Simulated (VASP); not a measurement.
From an unnamed-code input to VASP: SnGe (zincblende)

Unnamed-code input

```yaml
crystal:
  lattice:
    - [0.0, 3.1091231587, 3.1091231587]
    - [3.1091231587, 0.0, 3.1091231587]
    - [3.1091231587, 3.1091231587, 0.0]
  atoms:
    - { symbol: Sn, position: [0.0, 0.0, 0.0] }
    - { symbol: Ge, position: [0.25, 0.25, 0.25] }
kpoints:
  mp_grid: { grid: [6, 6, 6] }
hamiltonian:
  xc: lda
scf:
  occupations: { method: fermi_dirac, width: 0.02 }
relax:
  f_tol: 0.005
  cell: {}
```

Task: Which VASP files do the same job?

Result: 

INCAR

```
LCHARG = .FALSE.
ISIF = 3
PREC = Accurate
EDIFF = 1E-7
LASPH = .TRUE.
NSW = 40
EDIFFG = -5E-3
SIGMA = 0.02
ISMEAR = -1
LWAVE = .FALSE.
GGA = CA
IBRION = 2
NELM = 120
LREAL = .FALSE.
ENCUT = 600
NBANDS = 21
```

KPOINTS

```
KPOINTS created by Atomic Simulation Environment
0
Gamma
6 6 6
0 0 0
```

POSCAR

```
Sn Ge
 1.0000000000000000
     0.0000000000000000    3.1091231586591657    3.1091231586591657
     3.1091231586591657    0.0000000000000000    3.1091231586591657
     3.1091231586591657    3.1091231586591657    0.0000000000000000
 Sn  Ge
   1   1
Cartesian
  0.0000000000000000  0.0000000000000000 -0.0000000000000000
  1.5545615793295828  1.5545615793295828  1.5545615793295828
```

VASP ran with the recommended LDA PAW datasets (28 valence electrons in the cell). Other inputs would serve too.

```
                                           unnamed                   VASP
relaxed cell vector lengths  4.286, 4.286, 4.286 Å  4.288, 4.288, 4.288 Å
        relaxed cell volume               55.68 Å³               55.75 Å³
```

Each program uses its own PAW datasets. VASP's cell holds 28 valence electrons and the unnamed code's 28. LDA means the Perdew–Zunger form with relativistic exchange in VASP and the Perdew–Wang form in the unnamed code.

Run time: the LDA relaxation behind this (2 atoms in its input) took 16 s of wall time on one MPI rank of Intel Xeon 6975P-C. Command: `mpirun -np 1 vasp_std`. The host was shared with other jobs.
